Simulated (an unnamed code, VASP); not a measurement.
# Ga12Sb5As7 (generalised stacking fault on (111) (shuffle set) of a GaAs-GaSb solid solution): VASP beside the unnamed code

Aim: how closely do two programs agree when they are given the same cell, functional and k mesh? The cell is taken from a series of runs on this material, whose earlier steps may have relaxed, scaled, displaced or heated it; both programs get it as it stands.

Program: the unnamed code. Level of theory: plane waves, with VASP 6.6.1 beside it; PBE. Results are calculated unless marked as measured.

## 1. Starting point

The cell holds 48 atoms: 24 Ga, 10 Sb and 14 As. Cell: a = 8.267 Å, b = 7.159 Å, c = 20.260 Å, α = 90.0°, β = 88.1°, γ = 90.0°. As first built, before any earlier steps moved the atoms or strained the cell (in the runner's words): zinc-blende GaAs (a = 5.8453 A), cell with z along [111], 2 x 1 x 2 periods; the third cell vector is tilted by 0.167 of 1/2[1-10] and lengthened by 0 A, so the cell holds one fault (shuffle set); displaced by a Gaussian of 0.01 A; 10 of 24 As sites given to Sb at random (lattice constant by Vegard's rule between GaAs and GaSb). The structure's axis is c.

## 2. VASP: single point, PBE

A single point takes one fixed geometry, so differences don't come from the geometry; what else differs is listed under the comparison.

Lines of VASP's logs that name or quote its potential files are left out.

File INCAR:

```
SYSTEM = Ga12Sb5As7
PREC = Accurate
ENCUT = 500
EDIFF = 1E-06
NELM = 120
ISMEAR = -1
SIGMA = 0.05
LREAL = Auto
ALGO = Normal
GGA = PE
NBANDS = 256
LORBIT = 11
LWAVE = .FALSE.
LCHARG = .FALSE.
ISIF = 2
LASPH = .TRUE.
GGA_COMPAT = .FALSE.
KPAR = 4
```

File POSCAR:

```
Ga12Sb5As7
1.0
    8.2665000000      0.0000000000      0.0000000000
    0.0000000000      7.1590000000      0.0000000000
    0.6888500000      0.0000000000     20.2487100000
Ga Sb As
24 10 14
Direct
    0.6736000000      0.4994900000      0.9376800000
    0.7412600000      0.8300000000      0.1039600000
    0.1728300000      0.4995400000      0.9375800000
    0.2415900000      0.8292800000      0.1045400000
    0.4216900000      0.9995600000      0.9383700000
    0.4924600000      0.3333200000      0.1037600000
    0.4762600000      0.6659300000      0.2709000000
    0.7292600000      0.1679300000      0.2704500000
    0.7111700000      0.4997800000      0.4372300000
    0.7028100000      0.8345700000      0.6035000000
    0.9239800000      0.9994400000      0.9381300000
    0.9898400000      0.3345200000      0.1045200000
    0.9791200000      0.6683000000      0.2699200000
    0.2245600000      0.1645400000      0.2712100000
    0.2136300000      0.5001000000      0.4367200000
    0.2006500000      0.8358000000      0.6040700000
    0.4640100000      0.9994200000      0.4369500000
    0.4494200000      0.3327700000      0.6040000000
    0.4341200000      0.6669200000      0.7715300000
    0.6866200000      0.1680200000      0.7705200000
    0.9626400000      0.9978200000      0.4370500000
    0.9516900000      0.3333300000      0.6039700000
    0.9380000000      0.6672200000      0.7716900000
    0.1854200000      0.1666200000      0.7706100000
    0.7442500000      0.4992000000      0.0632100000
    0.7181600000      0.1663300000      0.3956400000
    0.7045000000      0.4992500000      0.5625300000
    0.6885500000      0.8341700000      0.7283000000
    0.9947100000      0.0007800000      0.0625400000
    0.9669500000      0.6674800000      0.3962000000
    0.4255800000      0.6674600000      0.8955200000
    0.6745500000      0.1666400000      0.8962300000
    0.9524500000      0.0022000000      0.5625300000
    0.1771100000      0.1641600000      0.8957000000
    0.7296100000      0.8338800000      0.2295000000
    0.2455900000      0.4992000000      0.0617700000
    0.2309000000      0.8340000000      0.2287800000
    0.4952100000      0.9992500000      0.0625500000
    0.4818300000      0.3356000000      0.2293400000
    0.4664200000      0.6647800000      0.3951600000
    0.9809500000      0.3338200000      0.2294500000
    0.2189900000      0.1673400000      0.3957000000
    0.2038200000      0.5007800000      0.5630400000
    0.1896000000      0.8316800000      0.7296500000
    0.4525000000      0.0001900000      0.5622700000
    0.4396200000      0.3331100000      0.7296700000
    0.9382400000      0.3314100000      0.7292500000
    0.9229900000      0.6654300000      0.8960900000
```

File KPOINTS:

```
Automatic mesh
0
Gamma
2 2 1
0 0 0
```

Potentials, in the order of the species: Ga_d, Sb and As (PBE family, release 64).

On the command line:

```console
$ mpirun -np 8 vasp_std
```

Numbers of over 12 decimals in the logs are rounded to 6 here.

Log:

```text
[banner, memory and clock lines left out]
running    8 mpi-ranks, on    1 nodes
[...]
|                                                                             |
|           W    W    AA    RRRRR   N    N  II  N    N   GGGG   !!!           |
|           W    W   A  A   R    R  NN   N  II  NN   N  G    G  !!!           |
|           W    W  A    A  R    R  N N  N  II  N N  N  G       !!!           |
|           W WW W  AAAAAA  RRRRR   N  N N  II  N  N N  G  GGG   !            |
|           WW  WW  A    A  R   R   N   NN  II  N   NN  G    G                |
|           W    W  A    A  R    R  N    N  II  N    N   GGGG   !!!           |
|                                                                             |
|     For optimal performance we recommend to set                             |
|       NCORE = 2 up to number-of-cores-per-socket                            |
|     NCORE specifies how many cores store one orbital (NPAR=cpu/NCORE).      |
|     This setting can greatly improve the performance of VASP for DFT.       |
|     The default, NCORE=1 might be grossly inefficient on modern             |
|     multi-core architectures or massively parallel machines. Do your        |
|     Unfortunately you need to use the default for GW and RPA                |
|     calculations (for HF NCORE is supported but not extensively tested      |
|     yet).                                                                   |
|                                                                             |

 LDA part: xc-table for (Slater+PW92), standard interpolation
 POSCAR, INCAR and KPOINTS ok, starting setup
[...]
entering main loop
       N       E                     dE             d eps       ncg     rms          rms(c)
DAV:   1     0.508607995786E+04    0.50861E+04   -0.16638E+05  2048   0.224E+03
DAV:   2     0.106292869352E+04   -0.40232E+04   -0.39091E+04  2072   0.639E+02
DAV:   3    -0.471311191306E+02   -0.11101E+04   -0.10347E+04  2464   0.222E+02
DAV:   4    -0.176370362558E+03   -0.12924E+03   -0.12467E+03  2416   0.704E+01
[...]
DAV:  15    -0.184227908186E+03   -0.17488E-04   -0.15860E-04  2856   0.506E-02    0.475E-03
DAV:  16    -0.184227909447E+03   -0.12609E-05   -0.97255E-06  2264   0.192E-02    0.274E-03
DAV:  17    -0.184227909591E+03   -0.14412E-06   -0.22694E-06  1560   0.126E-02
   1 F= -.18422791E+03 E0= -.18421031E+03  d E =-.351907E-01
```

From OUTCAR (step 2):

```text
  Total       31.9413165     27.0265974     23.5862141      0.9256476      0.0894678     -7.0357736
  in kB       42.7063055     36.1352083     31.5353334      1.2376131      0.1196206     -9.4069979
  external PRESSURE =      36.7922824 kB  Pullay stress =       0.0000000 kB

 POSITION                                       TOTAL-FORCE (eV/Angst)
 -----------------------------------------------------------------------------------
      6.21424      3.57585     18.98681         0.948583      0.497270      0.218460
      6.19924      5.94197      2.10506        -0.799309      0.737217      0.995908
      2.07455      3.57621     18.98479        -0.646408      0.440537      0.861757
      2.06912      5.93682      2.11680         1.060371     -0.450792      0.300261
      4.13230      7.15585     19.00078         0.519697     -0.088373      1.383189
      4.14240      2.38624      2.10101        -1.048424     -0.809511      0.645773
      4.12361      4.76739      5.48538         0.078422      0.044620     -0.041456
      6.21473      1.20221      5.47626        -0.100782     -0.075367     -1.150445
      6.18007      3.57793      8.85334        -0.840028      0.534607     -0.352917
      6.22550      5.97469     12.22010        -1.250513      0.347925     -0.356526
      8.28431      7.15499     18.99592        -0.066230     -1.125164      0.001301
      8.25451      2.39483      2.11640         1.340830      0.395084      0.862873
      8.27983      4.78436      5.46553        -0.080882     -0.053328     -0.949421
      2.04315      1.17794      5.49165         0.272710      0.145746     -0.056826
[...]
-----------------------------------------------------------------------------------
    total drift:                               -0.011935     -0.017025     -0.032371

  FREE ENERGIE OF THE ION-ELECTRON SYSTEM (eV)
  ---------------------------------------------------
  free  energy   TOTEN  =      -184.2279095914 eV

  energy  without entropy=     -184.1927189008  energy(sigma->0) =     -184.21031425

[... 3 further parts left out ...]
[key lines of the parts left out:]
E-fermi :   4.6054
```

The gap is under twice the smearing width, so the edge states are partly filled and the run can't tell a small gap from a semimetal.

## 3. The unnamed code: single point, PBE

The unnamed code runs on its default PAW (the set named soft_2) files.

The same cell, functional, mesh and smearing now go to the unnamed code, which takes its cutoff from its data sets.

File input.yaml:

```yaml
crystal:
  lattice:
    - [8.2665, 0.0, 0.0]
    - [0.0, 7.159, 0.0]
    - [0.68885, 0.0, 20.24871]
  atoms:
    - { symbol: Ga, position: [0.6736, 0.49949, 0.93768] }
    - { symbol: Sb, position: [0.74425, 0.4992, 0.06321] }
    - { symbol: Ga, position: [0.74126, 0.83, 0.10396] }
    - { symbol: As, position: [0.72961, 0.83388, 0.2295] }
    - { symbol: Ga, position: [0.17283, 0.49954, 0.93758] }
    - { symbol: As, position: [0.24559, 0.4992, 0.06177] }
    - { symbol: Ga, position: [0.24159, 0.82928, 0.10454] }
    - { symbol: As, position: [0.2309, 0.834, 0.22878] }
    - { symbol: Ga, position: [0.42169, 0.99956, 0.93837] }
    - { symbol: As, position: [0.49521, 0.99925, 0.06255] }
    - { symbol: Ga, position: [0.49246, 0.33332, 0.10376] }
    - { symbol: As, position: [0.48183, 0.3356, 0.22934] }
    - { symbol: Ga, position: [0.47626, 0.66593, 0.2709] }
    - { symbol: As, position: [0.46642, 0.66478, 0.39516] }
    - { symbol: Ga, position: [0.72926, 0.16793, 0.27045] }
    - { symbol: Sb, position: [0.71816, 0.16633, 0.39564] }
    - { symbol: Ga, position: [0.71117, 0.49978, 0.43723] }
    - { symbol: Sb, position: [0.7045, 0.49925, 0.56253] }
    - { symbol: Ga, position: [0.70281, 0.83457, 0.6035] }
    - { symbol: Sb, position: [0.68855, 0.83417, 0.7283] }
    - { symbol: Ga, position: [0.92398, 0.99944, 0.93813] }
    - { symbol: Sb, position: [0.99471, 0.00078, 0.06254] }
    - { symbol: Ga, position: [0.98984, 0.33452, 0.10452] }
    - { symbol: As, position: [0.98095, 0.33382, 0.22945] }
    - { symbol: Ga, position: [0.97912, 0.6683, 0.26992] }
    - { symbol: Sb, position: [0.96695, 0.66748, 0.3962] }
    - { symbol: Ga, position: [0.22456, 0.16454, 0.27121] }
    - { symbol: As, position: [0.21899, 0.16734, 0.3957] }
    - { symbol: Ga, position: [0.21363, 0.5001, 0.43672] }
    - { symbol: As, position: [0.20382, 0.50078, 0.56304] }
    - { symbol: Ga, position: [0.20065, 0.8358, 0.60407] }
    - { symbol: As, position: [0.1896, 0.83168, 0.72965] }
    - { symbol: Ga, position: [0.46401, 0.99942, 0.43695] }
    - { symbol: As, position: [0.4525, 0.00019, 0.56227] }
    - { symbol: Ga, position: [0.44942, 0.33277, 0.604] }
    - { symbol: As, position: [0.43962, 0.33311, 0.72967] }
    - { symbol: Ga, position: [0.43412, 0.66692, 0.77153] }
    - { symbol: Sb, position: [0.42558, 0.66746, 0.89552] }
    - { symbol: Ga, position: [0.68662, 0.16802, 0.77052] }
    - { symbol: Sb, position: [0.67455, 0.16664, 0.89623] }
    - { symbol: Ga, position: [0.96264, 0.99782, 0.43705] }
    - { symbol: Sb, position: [0.95245, 0.0022, 0.56253] }
    - { symbol: Ga, position: [0.95169, 0.33333, 0.60397] }
    - { symbol: As, position: [0.93824, 0.33141, 0.72925] }
    - { symbol: Ga, position: [0.938, 0.66722, 0.77169] }
    - { symbol: As, position: [0.92299, 0.66543, 0.89609] }
    - { symbol: Ga, position: [0.18542, 0.16662, 0.77061] }
    - { symbol: Sb, position: [0.17711, 0.16416, 0.8957] }
kpoints:
  mp_grid: { grid: [2, 2, 1] }
hamiltonian:
  xc: pbe
scf:
  occupations: { method: fermi_dirac, width: 0.05 }
output:
  forces: true
  stress: true
  populations: true
  dos:
    method: { smearing: { sigma: 0.1 } }
    de: 0.1
    projected: { site_lists: { As: [As], Ga: [Ga], Sb: [Sb] } }
  eigenvalues: true
  write_density: true
  write_potential: true
  volumetric_format: npy
```

On the command line:

```console
$ dft run input.yaml --threads 8 --pin off --max-ram 15872MiB --backend cpu --events-out ev --progress --plain --runs-dir out
```

Log:

```text
Engine: dft, aarch64-unknown-linux-gnu
Pseudopotentials: kind: paw
Pseudopotential: Ga, paw, valence charge 13, recommended cutoff 420 eV (normal), Ga.paw
Pseudopotential: Sb, paw, valence charge 15, recommended cutoff 420 eV (normal), Sb.paw
Pseudopotential: As, paw, valence charge 15, recommended cutoff 420 eV (normal), As.paw
Functional definition: PBE
  parameter kappa = 0.804
  parameter beta = 0.066725
  exchange = pbe_x(kappa = kappa, mu = beta*pi^2/3)
  correlation = pbe_c(beta = beta)
Crystal: 48 atoms, lattice volume = 1198.316 Å³
Basis set: ecut = 420 eV, 23373 PW (Γ), exchange–correlation on 120×96×288 points (8 copies of the dense FFT grid, shifted against one another)
Bands: 404, of which v1, the nominal top of the filled ones, is band 336 counted from 1 (335 counted from 0)
Symmetry: 1 space group operations
Space group: P1 (ITA 1), of the structure as read, at distance tolerance 1.1e-4 Å
k-points: 4
Non-local potential: Ga, projectors of the file, l = 0: 2, l = 1: 2, l = 2: 3, l = 3: 1
Non-local potential: Sb, projectors of the file, l = 0: 2, l = 1: 2, l = 2: 2, l = 3: 2
Non-local potential: As, projectors of the file, l = 0: 2, l = 1: 2, l = 2: 3, l = 3: 1
PAW form: soft (Blöchl's): semilocal exchange-correlation on the pseudo side does not see the compensation charge
PAW one-centre angular grid: Ga, 590 points (default); XC on 64 Gauss nodes
PAW one-centre angular grid: Sb, 590 points (default); XC on 64 Gauss nodes
PAW one-centre angular grid: As, 590 points (default); XC on 64 Gauss nodes
Initial density: superposition of atomic densities (neutral atoms: chi_scale 0, normalization atom), corrected by the library's trained network
Initial wavefunctions: pseudopotential atomic-orbital guess
Functional: x = pbe(κ = 0.804, μ = 0.219515), c = pbe(β = 0.066725)
SCF iter   1: F=—  HF=-223631.129818 eV  |F-HF|=—  |Δ(HF+E_count)|=         —  Δρ=1.61e-3  dr2=5.16e-2  ethr=1.77e-3  ⟨swp⟩=6.0  Hψ=5862  notcnv=0  defer=5
preconditioner: auto → LDOS  [metal: Δε(μ)=0.082 eV  Ē_g=14.130 eV  σ=0.050 eV  W_gap=0.39  n_scr=306 (ndim 8)  ℏωp=22.3 eV  f_vac=0.086  D(μ)=4.53/eV (n_scr^D=8)  β→1.0]
SCF iter   2: F=—  HF=-223631.101760 eV  |F-HF|=—  |Δ(HF+E_count)|=   2.81e-2  Δρ=1.36e-3  dr2=4.27e-2  ethr=7.67e-6  ⟨swp⟩=2.0  Hψ=2975  notcnv=0  defer=218
SCF iter   3: F=—  HF=-223631.089886 eV  |F-HF|=—  |Δ(HF+E_count)|=   1.19e-2  Δρ=4.47e-4  dr2=6.44e-3  ethr=6.35e-6  ⟨swp⟩=2.0  Hψ=2475  notcnv=0  defer=218
SCF iter   4: F=—  HF=-223631.087361 eV  |F-HF|=—  |Δ(HF+E_count)|=   2.52e-3  Δρ=6.45e-5  dr2=8.99e-5  ethr=9.58e-7  ⟨swp⟩=2.0  Hψ=2420  notcnv=0  defer=218
SCF iter   5: F=—  HF=-223631.087407 eV  |F-HF|=—  |Δ(HF+E_count)|=   4.59e-5  Δρ=3.13e-5  dr2=2.41e-5  ethr=1.34e-8  ⟨swp⟩=2.0  Hψ=2910  notcnv=0  defer=161
SCF iter   6: F=—  HF=-223631.087405 eV  |F-HF|=—  |Δ(HF+E_count)|=   2.51e-6  Δρ=8.83e-6  dr2=2.01e-6  ethr=3.59e-9  ⟨swp⟩=2.0  Hψ=2433  notcnv=0  defer=161
SCF iter   7: F=—  HF=-223631.087404 eV  |F-HF|=—  |Δ(HF+E_count)|=   4.65e-7  Δρ=2.39e-6  dr2=1.03e-7  ethr=2.98e-10  ⟨swp⟩=2.0  Hψ=2457  notcnv=0  defer=161
SCF iter   8: F=-223631.087404 eV  HF=-223631.087404 eV  |F-HF|=4.31e-9  |Δ(HF+E_count)|=   1.64e-8  Δρ=7.84e-7  dr2=1.47e-8  ethr=1.49e-11  ⟨swp⟩=14.2  Hψ=12427  notcnv=0
SCF 1 converged in 8 iterations: F = -223631.087404 eV  dr2 = 1.47e-8
  greatest PAW one-centre occupation: 0.999 electrons in one spin orbital (limit 2), on the As atom at site 9 (counted from 0), in its partial waves of l = 2
SCF converged after 8 iterations
Free energy (F): -223631.087404 eV
Harris-Foulkes:  -223631.087404 eV  (|F-HF|=4.31e-9)
Internal energy: -223631.052240 eV  (E = F + TS)
E sigma→0 (E₀):  -223631.069822 eV
Entropy (-TS):   -0.035164 eV (-0.733 meV/atom)
Fermi energy:    8.202744 eV
--- Per-component energies (eV) ---
  E_band       = -6966.580496
  E_kinetic    = 6307.948965
  E_local      = -94015.635584  (includes V_loc(G=0)·N_el)
  E_nonlocal   = 4435.894630
  E_hartree    = 45680.364619
  E_xc         = -4152.743591
  E_vxc        = -3465.993125  (∫ρ·V_xc dr)
  E_paw        = -119191.582015  (= ΣΔE_a)
  E_vpaw       = -11589.514214  (= ΣTr[D̂ρ^β])
  E_aug_tail   = -0.002624  (compensation charges beyond the density's cutoff)
  E_ewald      = -62695.296640
  E_smearing   = -0.035164  (= −TS)
  E_closure    = -0.000000  (closes the sum)
  Σ components = -223631.087404   (vs F -223631.087404, Δ=0.00e0)
--- Forces (eV/Å), atoms counted from 1 ---
  atom   1  Ga     0.94590592     0.49661457     0.21198862
  atom   2  Sb    -0.31841892     0.12726955    -0.78935070
  atom   3  Ga    -0.79675468     0.73517119     0.99150865
  atom   4  As    -0.07964838     0.04666461    -0.12676681
  atom   5  Ga    -0.64418932     0.43811407     0.85718967
  atom   6  As    -0.62692102     0.00627583    -0.08575817
[...]
k-point 3: bands = [... 332 lower, 7.1041, 7.1512, 7.3821, 7.4506, 9.6072, 9.6101, 9.6977, 9.7505, ... 64 higher]
--- Löwdin populations: 48 sites ---
  site symbol       q [e]
     0     Ga     13.2156
     1     Sb     14.6176
     2     Ga     13.1278
     3     As     15.0316
     4     Ga     13.1341
     5     As     15.0439
     6     Ga     13.0337
     7     As     15.0214
     8     Ga     13.2354
     9     As     15.0409
    10     Ga     13.0321
    11     As     15.0319
    12     Ga     12.9450
    13     As     15.0244
    14     Ga     13.0392
    15     Sb     14.6106
    16     Ga     13.2317
    17     Sb     14.6160
    18     Ga     13.2362
    19     Sb     14.6200
    20     Ga     13.2224
    21     Sb     14.6352
    22     Ga     13.1336
    23     As     15.0235
[...]
40     Ga     13.2382
    41     Sb     14.6058
    42     Ga     13.1380
    43     As     15.0245
    44     Ga     13.0437
    45     As     15.0176
    46     Ga     13.0447
    47     Sb     14.6063
  spilling = 0.001509 (of n_electrons = 672.000000)
```

Elapsed: 65 s, on 8 threads of Arm Neoverse V1, shared host; peak memory 8 GiB.

## 4. Side by side

Known differences besides the potentials themselves: the data sets hold 672 valence electrons in the unnamed code (on its default PAW (the set named soft_2) files) and 432 in VASP; the cutoff is 420 eV in the unnamed code and 500 eV in VASP (PREC = Accurate, projectors in real space). Total energies have different zeros and are not compared.

Compared:

| quantity | unnamed code | VASP | difference |
| --- | --- | --- | --- |
| pressure (GPa) | 3.55 | 3.68 | -0.13 |

Forces on 9 of the 48 atoms, those with the largest forces and the largest differences (eV/Å; atoms numbered as in POSCAR):

```
atom         unnamed x, y, z            VASP x, y, z
 Ga2    -0.797, 0.735, 0.992    -0.799, 0.737, 0.996
 Ga5    0.517, -0.086, 1.376    0.520, -0.088, 1.383
 Ga6   -1.045, -0.807, 0.643   -1.048, -0.810, 0.646
Ga12     1.334, 0.394, 0.859     1.341, 0.395, 0.863
Ga19  -0.749, -0.550, -1.073  -0.750, -0.551, -1.076
Ga21    1.176, 0.768, -0.245    1.182, 0.771, -0.243
Ga22     0.978, 0.661, 0.873     0.982, 0.663, 0.877
Sb25   -0.318, 0.127, -0.789   -0.316, 0.127, -0.798
Sb29  -0.229, -0.073, -0.331  -0.219, -0.072, -0.341
```

The forces differ by 3.0 meV/Å r.m.s., which is 0.6 % of the r.m.s. force of 0.520 eV/Å (both taken over all components).

## 5. Summary of results

```
r.m.s. force difference (single point, PBE) : 0.57 % of the r.m.s. force
```

The r.m.s. force difference is 0.57 % of the r.m.s. force (single point, PBE), within the 3 % picked in this series as the mark of a large difference. The data sets hold unlike numbers of valence electrons (672 in the unnamed code and 432 in VASP), so part of the differences may come from the potentials. Such differences can come from data sets, numerical settings and the points named under the comparisons, not from the functional's error against experiment.

[Lines on the potential files, build, host, timing and source positions are cut from VASP's logs without a mark.]

[Logs are printed without paths, hosts, clocks, repeated set-up lines and the standing remarks that a program may print on its own settings, such as how far it seeks lower states.]

[Hosts, paths, dates, database ids (printed as entryN), source tags and the programs' standing remarks are cut or masked in the printed files.]

[VASP runs that did not converge can be left out without a line of their own.]
